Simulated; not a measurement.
CsCl across functionals

```
Cs Cl
1.0
     0.00000    3.53692    3.53692
     3.53692    0.00000    3.53692
     3.53692    3.53692    0.00000
Cs Cl
1 1
Direct
  0.00000 0.00000 0.00000
  0.50000 0.50000 0.50000
```

Atoms are numbered in the order listed.

The structure comes from a relaxation in the same program, started in the rocksalt type, and has space group Fm-3m. Whether it is a known phase or the ground state wasn't checked.

No spin–orbit coupling, which matters for the heavy atoms here.

One fixed cell is solved with several functionals by full-potential LAPW, scalar-relativistically. A positive pressure means that the functional wants a larger cell.

Settings: a Γ-centred 12×12×12 k mesh, Fermi–Dirac smearing of 0.05 eV, basis error target 0.5 meV/atom, no spin polarisation.

```
setting  P (GPa)  gap over the k mesh and a high-symmetry path (eV)  lowest level at Γ above −25 eV, from the valence-band top or, without a gap, the Fermi level (eV)
    PBE     0.02                                               4.84                                                                                             -18.99
    LDA    -1.93                                               4.42                                                                                             -19.01
 PBEsol    -0.91                                               4.72                                                                                             -19.00
 r²SCAN    -0.38                                               5.40                                                                                             -19.48
```

Time and hardware: 4 timed runs behind this (inputs of 2 atoms) needed 15 to 36 s of wall time each, on one thread (processor not recorded). Launch command of the longest: `dft run input.yaml --threads 1 --pin off --max-ram 2048MiB --backend cpu --events-out ev --progress --plain --runs-dir out`. The program was a development build.
